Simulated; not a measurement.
# A series in volume per atom on P2O3

Equation of state of a cubic crystal from periodic Kohn-Sham density functional theory without spin; pressure corrected for the finite basis. The results are calculated, by a development build.

Cell of the first row (space group Pn-3m, No. 224):
```
cell vectors (Å)
   4.7340     0.0000     0.0000
   0.0000     4.7340     0.0000
   0.0000     0.0000     4.7340
atoms (fractions of the cell vectors)
P   0.25000  0.25000  0.25000
P   0.75000  0.75000  0.25000
P   0.75000  0.25000  0.75000
P   0.25000  0.75000  0.75000
O   0.50000  0.00000  0.00000
O   0.00000  0.50000  0.00000
O   0.00000  0.00000  0.50000
O   0.50000  0.50000  0.00000
O   0.50000  0.00000  0.50000
O   0.00000  0.50000  0.50000
```

Settings of every row: formula P2O3; structure type cubic X2O3; functional PBE; spin treatment none; k mesh 8x8x8; occupation method fermi-dirac; occupation width 0.061225619 eV; wave cutoff 420 eV; datasets soft-1 PAW; density cutoff ratio 4.

Limits: a cubic model structure, not a phase known at ambient conditions; modest k-mesh, values are not fully converged in k.

```csv
row,volume per atom (Å³),energy above lowest point (meV/atom),pressure (GPa)
1,10.609,18.88,9.296
2,10.835,?,?
3,11.061,2.03,2.858
4,11.286,0,0.047
5,11.512,1.77,-2.523
6,11.738,7.01,-4.864
7,11.963,15.38,-6.989
```

Question: what energy above lowest point and pressure should row 2 give?

Worked fit of energy above lowest point. Take u = (V_r/V)^(2/3) − 1 with V_r = 11.399 Å³ an atom, which is twice the finite (Eulerian) strain; such expansions in the strain, on which the Birch-Murnaghan equation of state is built, carry the rest volume and the bulk modulus. The shown rows have u = 0.04905, 0.02027, 0.00666, -0.00655, -0.01935, -0.03168. Least squares give energy above lowest point = 0.435 − 134.24 × u + 10556.7 × u² − 3119 × u³ meV/atom; a parabola predicts inner rows, each left out in turn, worse (root mean square 0.063 against 0.012 meV/atom). The rows lie off it by 0.00, 0.00, -0.01, 0.00, 0.00, 0.00. Its lowest point lies at u = 0.0064, or V = 11.29 Å³ an atom, and the curvature there gives the bulk modulus at fixed shape and fractions, B = (4/9)(1 + u)² E″(u)/V = 134 GPa. The withheld row has u = 0.03441, so the fit gives 0.435 − 134.24 × (0.03441) + 10556.7 × (0.03441)² − 3119 × (0.03441)³ = 8.19 meV/atom.

The calculation gave 8.18 meV/atom. The fit lies 0.01 meV/atom (0.053 % of the column's range) above it, one unit of the last digit.

Worked fit of pressure. Take u = (V_r/V)^(2/3) − 1 with V_r = 11.399 Å³ an atom, which is twice the finite (Eulerian) strain; such expansions in the strain, on which the Birch-Murnaghan equation of state is built, carry the rest volume and the bulk modulus. The shown rows have u = 0.04905, 0.02027, 0.00666, -0.00655, -0.01935, -0.03168. Least squares give pressure = −1.2639 + 194.336 × u + 427.94 × u² GPa; a straight line predicts inner rows, each left out in turn, worse (root mean square 0.29 against 0.0066 GPa). The rows lie off it by -0.002, 0.007, -0.002, -0.005, 0.000, 0.002 (root mean square 0.0038 GPa). The pressure vanishes at u = 0.0064, or V = 11.29 Å³ an atom, and there the bulk modulus at fixed shape and fractions is B = −V dP/dV = (2/3)(1 + u) dP/du = 134 GPa. The withheld row has u = 0.03441, so the fit gives −1.2639 + 194.336 × (0.03441) + 427.94 × (0.03441)² = 5.930 GPa.

The calculation gave 5.932 GPa. The fit lies 0.002 GPa (0.012 % of the column's range) below it; its largest miss of a shown row is 0.007 GPa.
